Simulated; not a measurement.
Br started on a P site in chalcopyrite CdSiP2, 64 atoms, charge 0

All numbers come from an electronic-structure code (PAW, plane waves, no spin–orbit coupling) at the single k point (¼, ¼, ¼) without its symmetry partners. The atoms were relaxed with PBEsol in a fixed cell; other functionals are single points on those atoms unless said otherwise. The valence top and gap of the host come from its small cell on a dense mesh, with the band extrema sought between the mesh points, lined up by the mean potential, PBEsol gap 1.24 eV, HSE06 gap 2.00 eV.

Relaxed structure:

```xyz
64
Lattice="11.2895 -0.0001 0.0000 -0.0001 11.2895 0.0000 0.0000 0.0000 10.5006" Properties=species:S:1:pos:R:3 pbc="T T T"
Cd   11.2723    0.0188    0.0165
Cd    0.0186    5.6758   10.4609
Cd    5.5433    0.1474    0.2237
Cd    5.6131    5.7117   10.4875
Cd   11.2643    2.8114    2.6362
Cd    0.0072    8.4558    2.6955
Cd    5.5047    2.7032    2.4586
Cd    5.6309    8.4431    2.6422
Cd    2.8023    0.0367    7.8967
Cd    2.9349    5.7332    7.8850
Cd    8.4415    0.0226    7.9882
Cd    8.6552    5.5373    8.0398
Cd    2.7631    2.7803    5.2263
Cd    2.9339    8.4632    5.3340
Cd    8.4478    2.8090    5.2186
Cd    8.6353    8.6089    5.1649
Si    0.0081   11.2803    5.2809
Si    0.0070    5.6644    5.2431
Si    5.6201    0.0111    5.2749
Si    5.5308    5.2420    4.9070
Si    2.7711   11.2669    2.6438
Si    2.7715    5.6379    2.5895
Si    8.4810   11.2736    2.6502
Si    8.4714    5.6254    2.5653
Si    2.7794    2.8447   10.4563
Si    2.8228    8.4630   10.4890
Si    8.4798    2.8546   10.4870
Si    8.4687    8.5381    0.0472
Si   11.2855    2.8551    7.8409
Si    0.0250    8.4788    7.8839
Si    5.6427    2.8092    7.8529
Si    5.7899    8.7240    8.0269
P     1.6393    1.4217    1.3154
P     1.6161    7.0798    1.3132
P     7.3971    1.4433    1.3517
P     7.3020    7.0684    1.3096
P     1.1507    1.4116    6.5821
P     1.1784    7.0558    6.5623
P     6.8336    1.3972    6.5652
P     3.9414    4.2590    1.2472
P     3.9479    9.8500    1.3589
P     9.6836    4.2473    1.2664
P     9.6810    9.8707    1.3676
P     4.1948    1.1455    3.9258
P     4.2114    6.7332    3.9028
P     9.8832    1.1421    3.9579
P     9.8356    6.7908    3.9431
P     1.3877    4.4675    3.9324
P     1.4337   10.0769    4.0165
P     7.0599    4.2532    3.6747
P     7.0262   10.1061    3.9559
P     1.4250    4.0437    9.1103
P     1.4039    9.6561    9.2010
P     7.0132    4.0114    9.1953
P     7.0291    9.8594    9.4756
P     4.4254    4.1548    6.5199
P     4.4884    9.9489    6.6591
P    10.1023    4.2224    6.4987
P    10.1190    9.9298    6.6579
P     4.2241    1.6700    9.2044
P     4.3111    7.4314    9.1724
P     9.8967    1.6998    9.1879
P     9.8626    7.3669    9.2046
Br    6.7136    6.7195    6.2886
```

Chemical potentials μ are those of reference phases of the elements at zero temperature by the same functional (the usual solids, diamond for C, grey Sn, and the molecules H2, N2, O2, F2, Cl2, Br2 and S8).

| functional | E(defect) − E(host) − Σ nμ + q·E_VBM (eV) | monopole (eV) | alignment (eV) | formation energy at E_F = VBM (eV) | moment (μB) | wall time, shared host |
| --- | --- | --- | --- | --- | --- | --- |
| PBEsol | 1.75 | 0.00 | 0.00 | 1.75 | 0 (no spin) | 9.7 s on NVIDIA GB200 (relaxation) |

(1) Estimate the formation energy and moment that HSE06 gives on these atoms.

HSE06 one-electron levels near the gap (the ten most localised at most), from the host's valence top:

```tsv
level (eV)	spin	filling	atoms sharing it	element of the atom with most weight
-0.27	both	2.00	34.4	spread
-0.16	both	2.00	37.2	spread
1.57	both	2.00	9.3	Si
```

The charge may sit partly in a band of the host, at the cell's one k point and not at the band edge; then the formation energy is too high and the charge correction doesn't apply as it stands.

All elements are taken at their own reference at once; growth conditions shift these energies, within the limits that competing phases set.

One k point and a cell of this size can leave errors of several tenths of an eV in such numbers.

## Answers

(1) 2.43 eV at E_F = VBM, moment 0 (no spin).
